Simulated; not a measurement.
# How an unstable Os2Ru structure lowers its energy

Theory: DFT PBE, scalar-relativistic, plane waves, PAW. Settings: cutoff 420 eV, Γ-centred meshes no coarser than 0.19 Å⁻¹ for metals and 0.3 Å⁻¹ for insulators (2π included), Gaussian smearing.

The start was the cubic Laves (C15) type (Fd-3m, No. 227), relaxed within its symmetry. A cell of 6 atoms (1 times the primitive one) was then disturbed at random, relaxed without symmetry and relaxed once more on a fine mesh. The k mesh leaves about 4 meV/atom of noise in metals. Spin–orbit coupling is left out.

Before:

```cif
data_structure
_symmetry_space_group_name_H-M 'Fd-3m:1'
_symmetry_Int_Tables_number 227
_cell_length_a 7.1663
_cell_length_b 7.1663
_cell_length_c 7.1663
_cell_angle_alpha 90.000
_cell_angle_beta 90.000
_cell_angle_gamma 90.000
_cell_volume 368.03
loop_
_atom_site_label
_atom_site_type_symbol
_atom_site_symmetry_multiplicity
_atom_site_Wyckoff_symbol
_atom_site_fract_x
_atom_site_fract_y
_atom_site_fract_z
_atom_site_occupancy
Ru1 Ru 8 b 0.00000 0.00000 0.50000 1
Os1 Os 16 c 0.12500 0.12500 0.12500 1
```

After:

```cif
data_structure
_symmetry_space_group_name_H-M 'R32:H'
_symmetry_Int_Tables_number 155
_cell_length_a 4.7494
_cell_length_b 4.7494
_cell_length_c 12.9929
_cell_angle_alpha 90.000
_cell_angle_beta 90.000
_cell_angle_gamma 120.000
_cell_volume 253.81
loop_
_atom_site_label
_atom_site_type_symbol
_atom_site_symmetry_multiplicity
_atom_site_Wyckoff_symbol
_atom_site_fract_x
_atom_site_fract_y
_atom_site_fract_z
_atom_site_occupancy
Ru1 Ru 6 c 0.33333 0.66667 0.99980 1
Os1 Os 9 e 0.99984 0.33333 0.83333 1
Os2 Os 3 a 0.00000 0.00000 0.00000 1
```

Q: Is this a distortion of the same structure or a reconstruction, and what lowers the energy?

A: A reconstruction, from Fd-3m (No. 227) to R32 (No. 155). Each Ru has on average 3 Ru contacts in place of 4, shorter on average (3.10 → 2.74 Å); each Os has on average 4.5 Ru contacts in place of 6, shorter on average (2.97 → 2.70 Å); each Os has on average 7.5 Os contacts in place of 6, longer on average (2.53 → 2.72 Å).

Q: What does it gain?

A: 802 meV/atom, with the volume going from 15.33 to 14.10 Å³/atom. Against the elements the energy goes from 0.79 to -0.01 eV/atom.

Cost: 4 runs of about 20 core-minutes in all, on Intel Xeon Platinum 8488C (Sapphire Rapids) (shared hosts).